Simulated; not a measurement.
TePd: from a first guess to the relaxed zincblende type

First guess:

```
CELL_PARAMETERS angstrom
0.00000 3.13128 3.13128
3.13128 0.00000 3.13128
3.13128 3.13128 0.00000
ATOMIC_POSITIONS crystal
Pd 0.00000 0.00000 0.00000
Te 0.25000 0.25000 0.25000
```

Theory: DFT, PBE, PAW with the program's default frozen-core files, scalar-relativistic.

Cell and atoms relax within the symmetry of the start on a 11×11×11 k mesh with 0.08 eV Fermi–Dirac smearing.

The start is built from a prototype, known or not as a phase of this compound; the cutoff is 420 eV.

Spin polarisation is left out, and whether a magnetic state lies lower isn't shown here.

No spin–orbit coupling, which matters for the heavy atoms here.

Task: What is the pressure of the first guess?

Result: -5.32 GPa.

Task: What does it relax to?

Result: a = 6.051 Å, b = 6.051 Å, c = 6.051 Å, α = 90.00°, β = 90.00°, γ = 90.00° (conventional cell), 27.69 Å³ per atom:
```
CELL_PARAMETERS angstrom
0.00000 3.02540 3.02540
3.02540 0.00000 3.02540
3.02540 3.02540 0.00000
ATOMIC_POSITIONS crystal
Pd 0.00000 0.00000 0.00000
Te 0.25000 0.25000 0.25000
```

Task: How much energy does the relaxation release?

Result: 56 meV/atom.

Run time: the run behind this (2 atoms in its input) took 31 s of wall time on one thread (processor not recorded). Command: `dft run input.yaml --threads 1 --pin off --max-ram 2048MiB --backend cpu --events-out ev --progress --plain --runs-dir out`. The program was a development build.
